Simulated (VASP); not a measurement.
Input of a VASP 6.6.1 run:

The input INCAR:

```
SYSTEM = ZrH
PREC = Accurate
ENCUT = 520
EDIFF = 1E-7
ISMEAR = 0
SIGMA = 0.1
LREAL = .False.
LASPH = .True.
NELM = 120
ALGO = Normal
ISIF = 3
LWAVE = .False.
LCHARG = .False.
GGA = PE
IBRION = 2
NSW = 60
EDIFFG = -0.005
POTIM = 0.3
```

File KPOINTS:

```
regular mesh
0
Gamma
  16 16 16
  0 0 0
```

Contents of POSCAR:

```
ZrH                                     
1.0
    0.0000000000      2.3780195217      2.3780195217
    2.3780195217      0.0000000000      2.3780195217
    2.3780195217      2.3780195217      0.0000000000
  Zr              H             
     1     1
Direct
     0.2500000000000000    0.2500000000000000    0.2500000000000000
     0.5000000000000000    0.5000000000000000    0.5000000000000000
```

Potentials or basis: VASP PAW PBE potentials, release 64 (Zr_sv, H).

Command:

```console
$ cat potpaw_PBE.64/Zr_sv/POTCAR potpaw_PBE.64/H/POTCAR > POTCAR
$ mpirun -np 1 vasp_std > vasp.out
```

Question: Predict the band gap on the k mesh.

Answer: None (metal or under the smearing width).

Final structure:
```yaml
crystal:
  lattice:
    - [0.00000, 2.37802, 2.37802]
    - [2.37802, 0.00000, 2.37802]
    - [2.37802, 2.37802, 0.00000]
  atoms:
    - { symbol: Zr, position: [0.25000, 0.25000, 0.25000] }
    - { symbol: H, position: [0.50000, 0.50000, 0.50000] }
```

Caveat: the relaxation stopped at its first step, so nothing moved.

Cost: the PBE cell relaxation behind this (2 atoms in its input) took 27 s (wall time) on one MPI rank of Intel Xeon 6975P-C (Granite Rapids). The host was shared, so the time is rough.
